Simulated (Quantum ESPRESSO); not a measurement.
# PtS (F-43m) in Quantum ESPRESSO: reference runs, part 2 of 2

Quantum ESPRESSO 7.5. Earlier steps stand in the parts before.

### 3 Single point, PBE (atoms moved at random, drawn with an rms of 0.05 Å)

Contents of pw.in:

```
&CONTROL
  calculation = 'scf'
  prefix = 'pwscf'
  outdir = './tmp'
  pseudo_dir = './pseudo'
  tprnfor = .true.
  tstress = .true.
  disk_io = 'nowf'
/
&SYSTEM
  ibrav = 0
  nat = 2
  ntyp = 2
  ecutwfc = 55
  ecutrho = 440
  nbnd = 18
  occupations = 'smearing'
  smearing = 'fd'
  degauss = 0.00367493
/
&ELECTRONS
  conv_thr = 4d-10
  electron_maxstep = 120
  mixing_beta = 0.5
/
ATOMIC_SPECIES
Pt   195.0840 pt_pbe_v1.4.uspp.F.UPF
S     32.0600 s_pbe_v1.4.uspp.F.UPF
CELL_PARAMETERS angstrom
   0.0000000000    2.8954083300    2.8954083300
   2.8954083300    0.0000000000    2.8954083300
   2.8954083300    2.8954083300    0.0000000000
ATOMIC_POSITIONS crystal
Pt     0.0025680000   -0.0003260000    0.0015210000
S      0.2423820000    0.2417030000    0.2666470000
K_POINTS automatic
8 8 8 0 0 0
```

Potentials or basis: SSSP 1.3 efficiency PBE.

Launch:

```sh
OMP_NUM_THREADS=1 pw.x -in pw.in > pw.out
```

pw.out:

```text
This program is part of the open-source Quantum ESPRESSO suite
     for quantum simulation of materials; please cite
[... 6 lines left out ...]
     --------------------
     sticks:   dense  smooth     PW     G-vecs:    dense   smooth      PW
     Sum        1813     913    271                51109    18149    2975

     Using Slab Decomposition

     bravais-lattice index     =            0
     lattice parameter (alat)  =       7.7379  a.u.
     unit-cell volume          =     327.6092 (a.u.)^3
     number of atoms/cell      =            2
     number of atomic types    =            2
     number of electrons       =        22.00
     number of Kohn-Sham states=           18
     kinetic-energy cutoff     =      55.0000  Ry
     charge density cutoff     =     440.0000  Ry
     scf convergence threshold =      4.0E-10
     mixing beta               =       0.5000
     number of iterations used =            8  plain     mixing
[... 154 lines left out ...]
     iteration # 10     ecut=    55.00 Ry     beta= 0.50
     Davidson diagonalization with overlap
     ethr =  3.40E-11,  avg # of iterations =  2.0

     negative rho (up, down):  1.779E-01 0.000E+00

     End of self-consistent calculation

     Number of k-points >= 100: set verbosity='high' to print the bands.

     the Fermi energy is     8.0825 ev

!    total energy              =    -234.75629197 Ry
     estimated scf accuracy    <          3.8E-10 Ry
     smearing contrib. (-TS)   =      -0.00169167 Ry
     internal energy E=F+TS    =    -234.75460030 Ry

     The total energy is F=E-TS. E is the sum of the following terms:
     one-electron contribution =     -85.93363172 Ry
     hartree contribution      =      52.65976717 Ry
     xc contribution           =     -65.08523883 Ry
     ewald contribution        =    -136.39549691 Ry

     convergence has been achieved in  10 iterations

     negative rho (up, down):  1.779E-01 0.000E+00

     Forces acting on atoms (cartesian axes, Ry/au):

     atom    1 type  1   force =     0.00069561    0.00051189   -0.00169328
     atom    2 type  2   force =    -0.00069561   -0.00051189    0.00169328

     Total force =     0.002688     Total SCF correction =     0.000002

     Computing stress (Cartesian axis) and pressure

     negative rho (up, down):  1.779E-01 0.000E+00
          total   stress  (Ry/bohr**3)                   (kbar)     P=     -136.57
  -0.00092887  -0.00002301   0.00000498         -136.64       -3.39        0.73
  -0.00002301  -0.00092898   0.00000829           -3.39     -136.66        1.22
   0.00000498   0.00000829  -0.00092738            0.73        1.22     -136.42

=------------------------------------------------------------------------------=
   JOB DONE.
=------------------------------------------------------------------------------=
```

Wall time 3.4 min (1 thread of Arm Neoverse V1, shared host); peak memory 0.37 GiB.

Results:

- Free energy: -3194.0221 eV
- Pressure: -13.7 GPa
- Largest force: 0.049 eV/Å
- Band gap on the k mesh: none (metal or under the smearing width)

Forces on the atoms (eV/Å):
```
Pt   0.018  0.013 -0.044
S   -0.018 -0.013  0.044
```

The run has no spin-orbit coupling, so splittings on Pt are missing.

### 4 Single point, PBE, 22.82 Å³/atom

pw.in: that of step 3 with these lines changed.

```diff
@@ -29,8 +29,8 @@
 CELL_PARAMETERS angstrom
-   0.0000000000    2.8954083300    2.8954083300
-   2.8954083300    0.0000000000    2.8954083300
-   2.8954083300    2.8954083300    0.0000000000
+   0.0000000000    2.8363017791    2.8363017791
+   2.8363017791    0.0000000000    2.8363017791
+   2.8363017791    2.8363017791    0.0000000000
 ATOMIC_POSITIONS crystal
-Pt     0.0025680000   -0.0003260000    0.0015210000
-S      0.2423820000    0.2417030000    0.2666470000
+Pt     0.0000000000    0.0000000000    0.0000000000
+S      0.2500000000    0.2500000000    0.2500000000
 K_POINTS automatic
```

Launch:

```sh
OMP_NUM_THREADS=1 pw.x -in pw.in > pw.out
```

Run time: 29 s. Hardware: 1 thread of Arm Neoverse V1, shared host; peak memory 0.21 GiB.

Results (log left out):

```yaml
Free_energy: -3194.2513 eV
Pressure: -11.2 GPa
Band_gap_on_the_k_mesh: none (metal or under the smearing width)
```

### 5 Single point, PBE, 23.30 Å³/atom

pw.in: that of step 4 with these lines changed.

```diff
@@ -29,5 +29,5 @@
 CELL_PARAMETERS angstrom
-   0.0000000000    2.8363017791    2.8363017791
-   2.8363017791    0.0000000000    2.8363017791
-   2.8363017791    2.8363017791    0.0000000000
+   0.0000000000    2.8562763934    2.8562763934
+   2.8562763934    0.0000000000    2.8562763934
+   2.8562763934    2.8562763934    0.0000000000
 ATOMIC_POSITIONS crystal
```

Launch:

```sh
OMP_NUM_THREADS=1 pw.x -in pw.in > pw.out
```

Wall time 32 s (1 thread of Arm Neoverse V1, shared host); peak memory 0.22 GiB.

It converged, with:

- Free energy: -3194.1806 eV
- Pressure: -12.2 GPa
- Band gap on the k mesh: none (metal or under the smearing width)

### 6 Single point, PBE, 23.79 Å³/atom

pw.in: that of step 5 with these lines changed.

```diff
@@ -29,5 +29,5 @@
 CELL_PARAMETERS angstrom
-   0.0000000000    2.8562763934    2.8562763934
-   2.8562763934    0.0000000000    2.8562763934
-   2.8562763934    2.8562763934    0.0000000000
+   0.0000000000    2.8759754738    2.8759754738
+   2.8759754738    0.0000000000    2.8759754738
+   2.8759754738    2.8759754738    0.0000000000
 ATOMIC_POSITIONS crystal
```

Potentials or basis: SSSP 1.3 efficiency PBE.

Launch:

```sh
OMP_NUM_THREADS=1 pw.x -in pw.in > pw.out
```

It took 34 s on 1 thread of Arm Neoverse V1, shared host; peak memory 0.22 GiB.

The run converged. Its results:

```
Free energy            : -3194.1044 eV
Pressure               : -13.0 GPa
Band gap on the k mesh : none (metal or under the smearing width)
```

### 7 Single point, PBE, 24.27 Å³/atom

pw.in: that of step 6 with these lines changed.

```diff
@@ -29,5 +29,5 @@
 CELL_PARAMETERS angstrom
-   0.0000000000    2.8759754738    2.8759754738
-   2.8759754738    0.0000000000    2.8759754738
-   2.8759754738    2.8759754738    0.0000000000
+   0.0000000000    2.8954083300    2.8954083300
+   2.8954083300    0.0000000000    2.8954083300
+   2.8954083300    2.8954083300    0.0000000000
 ATOMIC_POSITIONS crystal
```

Launch:

```sh
OMP_NUM_THREADS=1 pw.x -in pw.in > pw.out
```

Run time: 35 s. Hardware: 1 thread of Arm Neoverse V1, shared host; peak memory 0.23 GiB.

Results (log left out):

* Free energy: -3194.0235 eV
* Pressure: -13.8 GPa
* Band gap on the k mesh: none (metal or under the smearing width)

### 8 Single point, PBE, 24.76 Å³/atom

pw.in: that of step 7 with these lines changed.

```diff
@@ -29,5 +29,5 @@
 CELL_PARAMETERS angstrom
-   0.0000000000    2.8954083300    2.8954083300
-   2.8954083300    0.0000000000    2.8954083300
-   2.8954083300    2.8954083300    0.0000000000
+   0.0000000000    2.9145837784    2.9145837784
+   2.9145837784    0.0000000000    2.9145837784
+   2.9145837784    2.9145837784    0.0000000000
 ATOMIC_POSITIONS crystal
```

Launch:

```sh
OMP_NUM_THREADS=1 pw.x -in pw.in > pw.out
```

It took 35 s on 1 thread of Arm Neoverse V1, shared host; peak memory 0.23 GiB.

Results (log left out):

```yaml
Free_energy: -3193.9387 eV
Pressure: -14.3 GPa
Band_gap_on_the_k_mesh: none (metal or under the smearing width)
```

### 9 Single point, PBE, 25.24 Å³/atom

pw.in: that of step 8 with these lines changed.

```diff
@@ -29,5 +29,5 @@
 CELL_PARAMETERS angstrom
-   0.0000000000    2.9145837784    2.9145837784
-   2.9145837784    0.0000000000    2.9145837784
-   2.9145837784    2.9145837784    0.0000000000
+   0.0000000000    2.9335101774    2.9335101774
+   2.9335101774    0.0000000000    2.9335101774
+   2.9335101774    2.9335101774    0.0000000000
 ATOMIC_POSITIONS crystal
```

Potentials or basis: SSSP 1.3 efficiency PBE.

Launch:

```sh
OMP_NUM_THREADS=1 pw.x -in pw.in > pw.out
```

Run time: 36 s. Hardware: 1 thread of Arm Neoverse V1, shared host; peak memory 0.23 GiB.

Results (log left out):

- Free energy: -3193.8506 eV
- Pressure: -14.8 GPa
- Band gap on the k mesh: none (metal or under the smearing width)

### 10 Single point, PBE, 25.73 Å³/atom

pw.in: that of step 9 with these lines changed.

```diff
@@ -29,5 +29,5 @@
 CELL_PARAMETERS angstrom
-   0.0000000000    2.9335101774    2.9335101774
-   2.9335101774    0.0000000000    2.9335101774
-   2.9335101774    2.9335101774    0.0000000000
+   0.0000000000    2.9521954594    2.9521954594
+   2.9521954594    0.0000000000    2.9521954594
+   2.9521954594    2.9521954594    0.0000000000
 ATOMIC_POSITIONS crystal
```

Launch:

```sh
OMP_NUM_THREADS=1 pw.x -in pw.in > pw.out
```

Run time: 36 s. Hardware: 1 thread of Arm Neoverse V1, shared host; peak memory 0.24 GiB.

The run converged. Its results:

- Free energy: -3193.7598 eV
- Pressure: -15.2 GPa
- Band gap on the k mesh: none (metal or under the smearing width)

### 11 Equation of state, PBE

Potentials or basis: SSSP 1.3 efficiency PBE.

No new run: the results of the series are fitted here.

Results:

* Equilibrium volume: outside the volumes run

Energy against volume, from the lowest point:
```tsv
volume (Å³/atom)	energy (meV/atom)
22.817	0.00
23.302	35.30
23.788	73.41
24.273	113.86
24.759	156.27
25.244	200.31
25.730	245.70
```

Spin-orbit coupling is left out, which matters for the levels of Pt.

### 12 Overview

| task | cell | gap on the mesh (eV) | pressure (GPa) |
| --- | --- | --- | --- |
| single point | as given | none | -13.8 |
| single point | atoms moved at random, drawn with an rms of 0.05 Å | none | -13.7 |
| equation of state | as given | - | - |

Alike in all rows: level PBE; potentials or basis SSSP 1.3 efficiency PBE; no spin polarisation; k mesh 8 × 8 × 8; cutoff (eV) 748; smearing fermi-dirac 0.05 eV.

Total energies depend on the potentials used, so only differences within one code and one set of settings carry meaning.
